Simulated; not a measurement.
**RbZrAgS$_{3}$: input and output**

Input file of the program:

```yaml
crystal:
  lattice:
    - [4.179907, -0.006402, 0.022754]
    - [2.101302, -7.381773, -0.033989]
    - [-0.058333, -0.065602, -10.202405]
  atoms:
    - { symbol: Ag, position: [0.454145, 0.092397, 0.248659] }
    - { symbol: Ag, position: [0.511131, 0.899758, 0.736454] }
    - { symbol: Zr, position: [0.985666, 0.015667, 0.509415] }
    - { symbol: Zr, position: [0.003416, 0.986719, 0.008525] }
    - { symbol: Rb, position: [0.745363, 0.496276, 0.263514] }
    - { symbol: Rb, position: [0.240074, 0.460701, 0.741454] }
    - { symbol: S, position: [0.033822, 0.877951, 0.246547] }
    - { symbol: S, position: [0.928195, 0.119841, 0.742768] }
    - { symbol: S, position: [0.38304, 0.243072, 0.457486] }
    - { symbol: S, position: [0.61571, 0.748029, 0.96096] }
    - { symbol: S, position: [0.637861, 0.746568, 0.528603] }
    - { symbol: S, position: [0.377195, 0.250238, 0.033096] }
kpoints:
  mp_grid: { grid: [5, 3, 2], shift: [0.5, 0.0, 0.0] }
magnetization:
  spin_polarized: false
scf:
  occupations: { method: cold, width: 0.053 }
  lower_state_search: "off"
  max_iter: 200
hamiltonian:
  pseudopotentials: { kind: paw }
  xc:
    exchange: { pbe: { weight: 1.0, kappa: 1.079, mu: 0.2586 } }
    correlation: pbe
basis:
  ecutwfc: 420
  fft_grid_basis: typed
output:
  forces: true
  stress: true
  eigenvalues: true
  bader: true
  populations: true
  elf: true
  write_potential: true
  volumetric_format: npy
  dos:
    e_range: [-12, 8]
    de: 0.05
    projected: { site_lists: { Ag: [Ag], Rb: [Rb], S: [S], Zr: [Zr] } }
checkpoint:
  read: saved_state
```

The run starts from an earlier solution of this cell. 

Excerpt of what it printed:

```
Pseudopotentials: kind: paw
Pseudopotential: Ag, paw, valence charge 19, recommended cutoff 420 eV (normal), Ag.paw
Pseudopotential: Zr, paw, valence charge 12, recommended cutoff 420 eV (normal), Zr.paw
Pseudopotential: Rb, paw, valence charge 9, recommended cutoff 420 eV (normal), Rb.paw
Pseudopotential: S, paw, valence charge 6, recommended cutoff 420 eV (normal), S.paw
Functional definition: unnamed
  exchange = pbe_x(kappa = 1.079, mu = 0.2586)
  correlation = pbe_c
Crystal: 12 atoms, lattice volume = 314.637 Å³
Basis set: ecut = 420 eV, 6131 PW (Γ), exchange–correlation on 60×108×144 points (8 copies of the dense FFT grid, shifted against one another)
Bands: 70, of which v1, the nominal top of the filled ones, is band 58 counted from 1 (57 counted from 0)
Symmetry: 1 space group operations
Space group: P1 (ITA 1), of the structure as read, at distance tolerance 6.8e-5 Å
k-points: 16 of 30 (time reversal used)
Initial density: read from a saved state, or passed on in memory by an earlier SCF of this step, an earlier step, the calling program or the single point that the run made first
Functional: x = pbe(κ = 1.079, μ = 0.2586), c = pbe(β = 0.0667)
SCF iter   1: F=—  Δρ=3.69e-4  dr2=7.31e-4
SCF iter   2: F=—  S|Δr|=    0.00e0  Δρ=1.96e-4  dr2=1.75e-4
SCF iter   3: F=—  S|Δr|=    0.00e0  Δρ=8.14e-5  dr2=5.40e-5
SCF iter   4: F=—  S|Δr|=    0.00e0  Δρ=3.20e-5  dr2=6.46e-6
SCF iter   5: F=—  S|Δr|=    0.00e0  Δρ=1.80e-5  dr2=1.41e-6
SCF iter   6: F=—  S|Δr|=    0.00e0  Δρ=6.97e-6  dr2=2.11e-7
SCF iter   7: F=-35748.9200 eV  S|Δr|=    0.00e0  Δρ=2.38e-6  dr2=2.98e-8
Free energy (F): -35748.9200 eV
Harris-Foulkes:  -35748.9200 eV  (|F-HF|=1.92e-8)
Internal energy: -35748.9200 eV  (E = F + TS)
E sigma→0 (E₀):  -35748.9200 eV
Fermi energy:    7.1236 eV
--- Per-component energies (eV) ---
  E_band       = -1309.3017
  E_kinetic    = 2732.9378
  E_local      = -12682.4918  (includes V_loc(G=0)·N_el)
  E_nonlocal   = 825.2155
  E_hartree    = 5274.3203
  E_xc         = -1547.4038
  E_vxc        = -1652.1719  (∫ρ·V_xc dr)
  E_paw        = -22776.1075  (= ΣΔE_a)
  E_vpaw       = -1081.4329  (= ΣTr[D̂ρ^β])
  E_aug_tail   = 0.0007  (compensation charges beyond the density's cutoff)
  E_ewald      = -7574.4789
  E_core_change = -0.9124  (= ΣΔE_core)
  E_smearing   = 0.0000  (= −TS)
--- Forces (eV/Å), atoms counted from 1 ---
  atom   1  Ag    -0.2858     0.2890     0.3917
  atom   2  Ag     0.0919     0.0244    -0.4282
  atom   3  Zr    -0.1912     0.7127     0.0982
  atom   4  Zr    -0.0667    -0.0496    -0.3748
  atom   5  Rb    -0.0067    -0.2946     0.3103
  atom   6  Rb     0.0807    -0.3373    -0.0874
  atom   7  S      0.5759    -0.1524     0.3390
  atom   8  S     -0.1288     0.3648     0.0444
  atom   9  S     -0.0861     0.5367    -0.6060
  atom  10  S      0.0200    -1.1306    -0.0793
  atom  11  S      0.0977    -1.1208     0.1043
  atom  12  S     -0.1009     1.1579     0.2878
--- Stress (GPa, compression-positive) ---
       -5.4558       0.6244      -0.3437
        0.6244      -1.7693       0.0908
       -0.3437       0.0908       0.8262
  P = ⅓ Tr σ = -2.1330 GPa (-21.330 kbar)
--- Löwdin populations: 12 sites ---
  site symbol       q [e]
     0     Ag     18.3843
     1     Ag     18.3919
     2     Zr     11.1223
     3     Zr     11.0760
     4     Rb      8.2593
     5     Rb      8.2606
     6      S      6.5965
     7      S      6.6046
     8      S      6.6506
     9      S      6.6485
    10      S      6.6866
    11      S      6.6951
  spilling = 0.0054 (of n_electrons = 116.0000)
```

Origin: a cell with some sites substituted, so it need not be a known compound. Caveats: forces of this functional can be a tenth off on these datasets.

Run time: the run behind this (12 atoms in its input) took 2.5 min of wall time on one thread (processor not recorded). The program was a development build.
